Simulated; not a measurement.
Na2S built on the antifluorite prototype, relaxed with r2SCAN in a plane-wave code. The symmetry is Fm-3m (No. 225, cubic); a = 6.511 Å in the conventional setting, 23.00 Å³ an atom. S has 8 Na at 2.82 Å; Na has 4 S at 2.82 Å.

The axes x, y and z are those of this cell:
```yaml
crystal:
  lattice:
    - [0.00000, 3.25543, 3.25543]
    - [3.25543, 0.00000, 3.25543]
    - [3.25543, 3.25543, 0.00000]
  atoms:
    - { symbol: S, position: [0.00000, 0.00000, 0.00000] }
    - { symbol: Na, position: [0.25000, 0.25000, 0.25000] }
    - { symbol: Na, position: [0.75000, 0.75000, 0.75000] }
```

Unstrained: PBE gives a direct gap of 2.534 eV at Γ. With r2SCAN the gap is 3.088 eV and direct, at Γ. HSE06 gives a direct gap of 3.526 eV at Γ. Meshes: PBE 8×8×8, r2SCAN 8×8×8, HSE06 6×6×6. Strains are changes of length per length, and xy shears are angles. After each strain the atoms were relaxed again with r2SCAN within the symmetry that the strain leaves, so tilts or polar shifts that break it weren't tested; points keep the names that they have in the unstrained zone. Spin-unpolarised throughout; all numbers are computed.

Q: One strain changed the r2SCAN stress by xx +0.37, yy +0.37, zz +1.19 GPa (compression positive) and the gap by +0.043 eV (PBE), +0.046 eV (r2SCAN), +0.050 eV (HSE06). Which kind of strain was it, and roughly how large?

A: Uniaxial -2.0 % along z, other directions held. The pattern of the stress gives the kind; the size needs the stiffness, so it is an estimate.

Q: Apply isotropic +4.0 % on every length. How far does the gap move, against the unstrained cell?

A: PBE: the gap goes from 2.534 to 2.164 eV (-0.370 eV). r2SCAN: the gap goes from 3.088 to 2.699 eV (-0.389 eV). HSE06: the gap goes from 3.526 to 3.113 eV (-0.413 eV). The r2SCAN energy rises by 27.8 meV an atom.

Q: One strain changed the r2SCAN stress by xx +1.38, yy +1.38, zz +1.38, xy +0.55, xz +0.55, yz +0.55 GPa (compression positive) and the gap by +0.048 eV (PBE), +0.051 eV (r2SCAN), +0.062 eV (HSE06). Which kind of strain was it, and roughly how large?

A: Uniaxial -4.0 % along [111], other directions held. The pattern of the stress gives the kind; the size needs the stiffness, so it is an estimate.

Q: Estimate what xy shear, engineering strain (angle) +3.0 % does to the gap.

A: PBE: the gap goes from 2.534 to 2.488 eV (-0.046 eV); with r2SCAN the top three valence levels at Γ, degenerate before, become 1+1+1 from the top over 83 meV. r2SCAN: the gap goes from 3.088 to 3.040 eV (-0.048 eV). HSE06: the gap goes from 3.526 to 3.480 eV (-0.046 eV). The r2SCAN energy rises by 1.2 meV an atom.

Q: Apply uniaxial +1.0 % along x, other directions held. How far does the gap move, against the unstrained cell?

A: PBE: the gap goes from 2.534 to 2.494 eV (-0.040 eV); with r2SCAN the top three valence levels at Γ, degenerate before, become 2+1 from the top over 19 meV. r2SCAN: the gap goes from 3.088 to 3.047 eV (-0.041 eV). HSE06: the gap goes from 3.526 to 3.482 eV (-0.044 eV). The r2SCAN energy rises by 0.4 meV an atom.

The meshes of the hybrids are coarse, so their gaps aren't converged to the digits shown.

The splittings at Γ are without spin-orbit coupling, which regroups them where it is of like size or larger.

Wall time of the runs with 3 atoms in the input: PBE single point (6 runs), 2 to 6.3 s each; r2SCAN single point (6 runs), 4.2 to 12 s each; HSE06 single point (6 runs), 1.9 to 3 min each. They ran on 2 threads (processor not recorded). Each time covers all that its run computed. The program was a development build.
